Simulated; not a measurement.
## A strain series on BAs (zincblende): epitaxial in the plane normal to [111]

BAs in the zincblende structure, relaxed with r2SCAN in a plane-wave code, then strained (epitaxial in the plane normal to [111]; changes of length per length, axes as in the cell below) with the atoms relaxed again within the symmetry that is left. It is cubic, F-43m (No. 216); a = 4.784 Å in the conventional setting, 13.68 Å³ an atom. B has 4 As at 2.07 Å; As has 4 B at 2.07 Å. No spin polarisation and no zero-point or thermal motion.

```xyz
2
Lattice="0.0000 2.3919 2.3919 2.3919 0.0000 2.3919 2.3919 2.3919 0.0000" Properties=species:S:1:pos:R:3 pbc="T T T"
B     0.0000    0.0000    0.0000
As    1.1959    1.1959    1.1959
```

Gaps are the least over each mesh (PBE 10×10×10, r2SCAN 10×10×10, HSE06 6×6×6 when unstrained) and the special points, which keep their unstrained names; stress is the change from the unstrained cell, compression positive.

```csv
strain (%),free normal strain (%),"gap, PBE (eV)","gap, r2SCAN (eV)","gap, HSE06 (eV)","edges, HSE06","in-plane stress, r2SCAN (GPa)","energy rise, r2SCAN (meV/atom)"
-4.0,+0.89,0.816,0.990,1.453,Γ → Γ–X (0.88),+18.18,57.4
-3.0,+0.67,0.951,1.129,1.591,Γ → Γ–X (0.84),+13.02,31.5
-2.0,+0.44,1.054,1.235,1.697,Γ → Γ–X (0.81),+8.29,13.7
-1.0,+0.22,1.132,–,1.776,Γ → Γ–X (0.80),–,–
0.0,0.00,1.188,1.375,1.833,Γ → Γ–X (0.80),0.00,0.0
+1.0,-0.20,1.149,1.333,1.793,Γ → Γ–X (0.80),-3.63,3.1
+1.22,-0.24,1.141,–,1.784,Γ → Γ–X (0.80),–,–
+2.0,-0.39,1.113,1.295,1.756,Γ → Γ–X (0.81),-6.93,12.3
+4.0,-0.76,1.047,1.226,1.692,Γ → Γ–X (0.84),-12.56,46.7
+5.76,-1.05,0.997,1.173,1.645,"Γ → (-0.005, 0.448, 0.448)",-16.63,92.6
```

Between zero and the nearest strains the slope of the HSE06 gap against strain is +0.057 eV per percent for negative and -0.040 for positive strain; it falls either way, as happens when edge states split or other valleys take over.

Spin-orbit coupling is left out.

Where an edge lies off the special points, it is a point of the mesh or the k point where a search put PBE's edge or least direct gap, reused for the other functionals, whose own edges may lie a little apart.

Coordinates of k points refer to the reciprocal vectors of the primitive cell of the runs.

The meshes of the hybrids are coarse, so their gaps aren't converged to the digits shown.

Wall-clock times with 2 atoms in the input: PBE single point (10 runs), 1.7 to 2.5 s each on 2 to 4 threads; r2SCAN single point (8 runs), 3.3 to 6.4 s each on 2 to 4 threads; HSE06 single point (10 runs), 17 to 53 s each on 2 to 4 threads, plus one NVIDIA H100 GPU for 7 of the runs. They ran on 2 to 4 threads of AMD EPYC 7R13 (Zen 3), where recorded, plus one NVIDIA H100 GPU for 7 of the runs. This isn't a like-for-like benchmark. Some hosts were shared with other jobs. The program was a development build.
